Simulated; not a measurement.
## AlPdAu: reading a single point

```xyz
6
Lattice="-2.0686 3.3860 3.5231 4.1373 0.0000 0.0000 2.0686 3.3860 -3.5231" Properties=species:S:1:pos:R:3 pbc="T T T"
Pd    2.0686    3.3860    0.6433
Pd    4.1373    3.3860   -1.9722
Al    2.0686    5.5747   -1.2455
Al    2.0686    1.1973   -1.2455
Au    0.0000    1.3734    0.0000
Au    0.0000    5.3986    0.0000
```

Single point with PBE, no spin polarisation. Cutoff 420 eV, PAW datasets, 8×8×8 Γ-centred k mesh, fermi-dirac filling (width 0.1 eV).

**Question.** Is it stable against the elements?

**Answer.** -0.27 eV an atom against the elements' usual phases (free molecules for gases, crystals otherwise, with no correction for O₂ or N₂), so it is bound against them; other compounds may still compete. Relaxing would lower it.

**Question.** Which atom feels the largest force, and which way?

**Answer.** The largest is on Al3 (and as large on other atoms): 2.11 eV/Å, components (0.00, -2.10, -0.21). It makes 174° with the line to a nearest neighbour, Al4 at 2.39 Å, pointing away from it.

**Question.** What happens at the Fermi level?

**Answer.** It is a metal, with about 1.6 states/eV a cell as the mean within 0.25 eV of the Fermi level, mostly Al p (38 %) and Pd d (27 %).

**Question.** How is the charge shared?

**Answer.** Bader charges in e: Al +1.65, Pd -0.31 to -0.13, Au -1.34. In the mean Al gives up most and Au takes most. There is one density maximum away from the nuclei.

**Question.** Is the cell too large or too small?

**Answer.** The pressure is 4.6 GPa (compression positive), so with the atoms held at these fractions the cell would first expand; the forces are large, so a full relaxation may end otherwise. The principal stresses 4.2, 4.3, 5.4 GPa differ, so its shape would change too.

Origin: a known structure type with other elements, at an estimated volume, so it need not be a known compound. Caveats: atoms or cell far from equilibrium.

The run behind this (6 atoms in its input) took 2.5 min on one thread (processor not recorded). The program was a development build.
